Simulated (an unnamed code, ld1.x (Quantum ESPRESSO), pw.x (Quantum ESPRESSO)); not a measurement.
Re: does the TM potential hold in the solid?

```
Element                 : rhenium (Re)
Generator               : ld1.x (Quantum ESPRESSO) 7.5
Type                    : norm-conserving Troullier–Martins (Kleinman–Bylander form)
Functional              : PBE
Relativity              : scalar-relativistic
Frozen core             : [Xe] 4f14
Valence charge          : 7
Reference configuration : 5d5 6s1.5 6p0.5
Partial waves           : 6s (bound): rc 1.95 bohr; 5d (bound): rc 2.20 bohr; 6p (bound): rc 2.45 bohr
Local potential         : the p channel
Core correction         : none
```

Crystal test: bcc Re in pw.x 7.5, no spin, 15³ k-points, Fermi–Dirac smearing 0.01 Ry, cutoffs 70/280 Ry. The reference is all-electron LAPW (unnamed code) with the same functional, mesh and smearing; V0 and B0 come from Birch–Murnaghan fits to the pressures at five volumes. Errors are pseudo minus all-electron; Δ is the rms difference of the E(V) curves that follow from these fits, minima aligned, over ±6 % about the mean V0. Mesh and smearing are coarse, so the numbers serve the comparison and aren't converged zero-temperature values; the lattice is a test structure that the element need not adopt.

```json
{"V (Å³/atom)": "14.327", "P all-electron (GPa)": "21.30", "P pseudo (GPa)": "116.76"}
{"V (Å³/atom)": "14.704", "P all-electron (GPa)": "10.39", "P pseudo (GPa)": "101.91"}
{"V (Å³/atom)": "15.081", "P all-electron (GPa)": "0.89", "P pseudo (GPa)": "88.56"}
{"V (Å³/atom)": "15.458", "P all-electron (GPa)": "-7.39", "P pseudo (GPa)": "76.50"}
{"V (Å³/atom)": "15.835", "P all-electron (GPa)": "-14.60", "P pseudo (GPa)": "65.58"}
```

All-electron: a0 = 3.115 Å (V0 = 15.12 Å³/atom), B0 = 350.4 GPa.

Pseudopotential: mean pressure error (GPa): +87.75. The pressure does not cross zero within the volumes sampled, so no fit is given. This is a poor potential for the solid. Note: ghost state, extra bound levels that the all-electron valence spectrum of the same l lacks: s at -55.1 eV. A true bound ghost makes a file unfit for plane-wave use. The logarithmic derivative shows an extra or strongly shifted pseudo pole above the reference energy (p near 1.84 Ry).

**Question.** At the middle volume, how do free energy and pressure move when the wave cutoff is lowered (ecutrho kept at four times it)?

**Answer.**

```csv
cutoff (Ry),shift of F (meV/atom),shift of P (GPa)
32,+1853.1,-43.32
42,+680.9,-3.29
56,+311.1,-19.84
```

Input at the middle volume:

```
&control
  calculation='scf', prefix='x', pseudo_dir='./', outdir='./tmp', tstress=.true., disk_io='low'
/
&system
  ibrav=0, nat=1, ntyp=1, ecutwfc=70, ecutrho=280, nbnd=11,
  occupations='smearing', smearing='fd', degauss=0.01
/
&electrons
  conv_thr=1e-09, mixing_beta=0.4, electron_maxstep=70
/
ATOMIC_SPECIES
Re 1.0 Re.UPF
CELL_PARAMETERS angstrom
  -1.55640774 1.55640774 1.55640774
  1.55640774 -1.55640774 1.55640774
  1.55640774 1.55640774 -1.55640774
ATOMIC_POSITIONS crystal
Re 0.0000 0.0000 0.0000
K_POINTS automatic
15 15 15 0 0 0
```

```bash
pw.x < Re.scf.in > Re.scf.out
```

Lines of the output:

```
Message from routine setup:
     using ibrav=0 with symmetry is DISCOURAGED, use correct ibrav instead
     lattice parameter (alat)  =       5.0943  a.u.
     unit-cell volume          =     101.7716 (a.u.)^3
     number of electrons       =         7.00
     number of Kohn-Sham states=           11
     kinetic-energy cutoff     =      70.0000  Ry
     charge density cutoff     =     280.0000  Ry
     scf convergence threshold =      1.0E-09
     Exchange-correlation= PBE
     number of k points=   120  Fermi-Dirac smearing, width (Ry)=  0.0100
     iteration #  1     ecut=    70.00 Ry     beta= 0.40
     total energy              =     -28.97291163 Ry
     estimated scf accuracy    <       0.85001634 Ry
     iteration #  2     ecut=    70.00 Ry     beta= 0.40
     total energy              =     -28.89665121 Ry
     estimated scf accuracy    <       0.23904877 Ry
     iteration #  3     ecut=    70.00 Ry     beta= 0.40
     total energy              =     -28.92294587 Ry
     estimated scf accuracy    <       0.01248362 Ry
     iteration #  4     ecut=    70.00 Ry     beta= 0.40
     total energy              =     -28.92349159 Ry
     estimated scf accuracy    <       0.00055525 Ry
     iteration #  5     ecut=    70.00 Ry     beta= 0.40
     total energy              =     -28.92354941 Ry
     estimated scf accuracy    <       0.00000719 Ry
     iteration #  6     ecut=    70.00 Ry     beta= 0.40
     total energy              =     -28.92354978 Ry
     estimated scf accuracy    <       0.00000028 Ry
     iteration #  7     ecut=    70.00 Ry     beta= 0.40
     total energy              =     -28.92354982 Ry
     estimated scf accuracy    <          4.3E-09 Ry
     iteration #  8     ecut=    70.00 Ry     beta= 0.40
     total energy              =     -28.92354982 Ry
     estimated scf accuracy    <          2.6E-09 Ry
     iteration #  9     ecut=    70.00 Ry     beta= 0.40
     the Fermi energy is    16.3554 ev
!    total energy              =     -28.92354982 Ry
     estimated scf accuracy    <          3.8E-12 Ry
     smearing contrib. (-TS)   =      -0.00444845 Ry
     The total energy is F=E-TS. E is the sum of the following terms:
     one-electron contribution =       5.24410222 Ry
     hartree contribution      =       1.72329009 Ry
     xc contribution           =      -5.57176043 Ry
     ewald contribution        =     -30.31473325 Ry
     convergence has been achieved in   9 iterations
          total   stress  (Ry/bohr**3)                   (kbar)     P=      885.60
```

The run at the middle volume (120 k-points, 9 iterations) took about 17 s on one core of a shared host (Neoverse-V1, 32 threads, 247 GiB, load 25).
